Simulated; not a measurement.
Computed with DFT PBE, scalar-relativistic, plane waves, PAW. All cells share a 420 eV cutoff and Γ-centred k meshes spaced about 0.3 Å⁻¹ or finer (0.25 for metals, 2π included). No spin polarisation in the final relaxations.

Temperature and zero-point effects are left out. All come from trial cells, and lower structures may exist.

Task: Which of these relaxed structures of Li₃YIr₃Pd is the lowest in energy?
A.

```xyz
8
Lattice="3.9545 0.0000 0.0000 0.0000 3.9545 0.0000 0.0000 0.0000 8.7101" Properties=species:S:1:pos:R:3 pbc="T T T"
Li    1.9772    0.0000    7.4075
Li    0.0000    1.9772    7.4075
Li    0.0000    0.0000    2.0693
Y     1.9772    1.9772    1.5746
Pd    0.0000    0.0000    5.6446
Ir    1.9772    0.0000    3.7075
Ir    0.0000    1.9772    3.7075
Ir    1.9772    1.9772    5.5079
```

B.

```xyz
8
Lattice="4.2573 0.0000 0.0000 0.0000 4.2573 0.0000 0.0000 0.0000 6.9151" Properties=species:S:1:pos:R:3 pbc="T T T"
Li    2.1287    0.0000    4.3832
Li    0.0000    2.1287    4.3832
Li    2.1287    2.1287    5.7489
Y     0.0000    0.0000    2.4032
Pd    2.1287    2.1287    2.3316
Ir    2.1287    0.0000    0.3298
Ir    0.0000    2.1287    0.3298
Ir    0.0000    0.0000    5.8306
```

C.

```xyz
8
Lattice="2.8248 1.6309 4.3955 -2.8248 1.6309 4.3955 0.0000 -3.2618 4.3955" Properties=species:S:1:pos:R:3 pbc="T T T"
Li    0.0000   -1.6309    2.1977
Li    1.4124    0.8155    2.1977
Li   -1.4124    0.8155    2.1977
Y     0.0000    0.0000    6.5932
Pd    0.0000    0.0000    0.0000
Ir    0.0000    1.6309    4.3955
Ir   -1.4124   -0.8155    4.3955
Ir    1.4124   -0.8155    4.3955
```

Result: C. It has space group R-3m (No. 166); the next, B, with space group P4mm (No. 99), lies 115 meV/atom higher. Counting all near atoms (those within 1.25 times the shortest distance at each site; a plus sign parts nearer from farther groups; a slash parts the counts of unlike sites), the lowest has Li 12, Y 12, Pd 12, Ir 12 and the next has Li 8+4/4+9, Y 12+2, Pd 12+2, Ir 8+4/13.

Spin–orbit coupling, which can matter for Ir, is left out. Cells relaxed within their symmetry can be saddle points. Some candidate types were left out of the draw beforehand, so a known form may be missing.

Timing: 6 of the runs behind this (inputs of 8 atoms; 1 unconverged or failed) lasted 13 s to 2 min of wall time each (median 59 s), on one thread of Intel Xeon 6975P-C (Granite Rapids). Launch command: `dft run input.yaml --threads 1 --pin off --max-ram 2560MiB --backend cpu --events-out ev --progress --plain --runs-dir out`. The hosts were shared with other jobs. The program was a development build.
